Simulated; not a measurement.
The elements of this relaxed trial crystal are hidden behind letters.

```
lattice vectors (Å)
   4.1437   -4.2929    0.0000
   4.1437    4.2929    0.0000
   0.0000    0.0000    4.8181
fractional positions
X 0.5000 0.5000 0.0000
X 0.0000 0.5000 0.2527
X 0.5000 0.0000 0.7473
Z 0.0000 0.0000 0.5000
Q 0.8359 0.8359 0.0000
Q 0.3390 0.3390 0.5000
Q 0.1641 0.1641 0.0000
Q 0.6610 0.6610 0.5000
Q 0.6578 0.1614 0.2454
Q 0.1614 0.6578 0.7546
Q 0.3422 0.8386 0.2454
Q 0.8386 0.3422 0.7546
```

Level of theory: DFT PBE, scalar-relativistic, plane waves, PAW. Plane waves to 420 eV, a 6×6×8 mesh through Γ for the 12-atom cell and 0.10 eV Gaussian smearing; no spin polarisation.

```
Space group                               : C222 (No. 21)
Conventional cell                         : a = 8.287 Å, b = 8.586 Å, c = 4.818 Å
Volume per atom                           : 14.28 Å³
Density                                   : 5.32 g/cm³
Energy over the elements                  : −0.55 eV/atom
Gap on the 6×6×8 mesh of the 12-atom cell : 0 eV (a metal)
```

Energies are uncorrected and count from the elements' standard states at the same level.

Q: X is a d-block element of period 4, Z is a d-block element of period 6 and Q is a p-block element of period 3. Which elements are they?

A: X = Ti, Z = Ta, Q = Si, so the formula is TaTi3Si8. Density times volume gives a mean mass of 5.32 × 14.28/1.6605 = 45.8 u per atom, and this set has 45.8 u. Ti on a site of symmetry 222 is surrounded by 4 Si at 2.55 Å, 6 Si at 2.75–2.78 Å and 4 Ti at 3.22 Å; Ta is surrounded by 4 Si at 2.60 Å, 6 Si at 2.77–2.81 Å and 4 Ti at 3.21 Å; Si on a site of symmetry 2 is surrounded by 2 Si at 2.54 Å, 2 Ti at 2.57 Å, 3 Si at 2.72–2.81 Å, 2 Ta at 2.77 Å, 1 Ti at 2.78 Å and 4 Si at 3.17–3.24 Å; 3 more sites not described. Other sets within the hints have nearly the same mass, so mass alone doesn't settle it; this one was computed.

These runs have no spin–orbit coupling, which can matter for Ta. Symmetry constrained the relaxation, so the result can be a saddle point.

Wall-clock times with 12 atoms in the input, where recorded: PBE single point (2 runs), 6.3 to 27 s each; PBE cell relaxation (2 runs), 42 s to 1.8 min each. They ran on 4 threads of Intel Xeon at 2.7 GHz. Launch command: `dft run input.yaml --threads 4 --pin off --max-ram 8192MiB --backend cpu --events-out ev --progress --plain --runs-dir out`. This isn't a like-for-like benchmark. The hosts were shared, so the times are rough. The program was a development build.
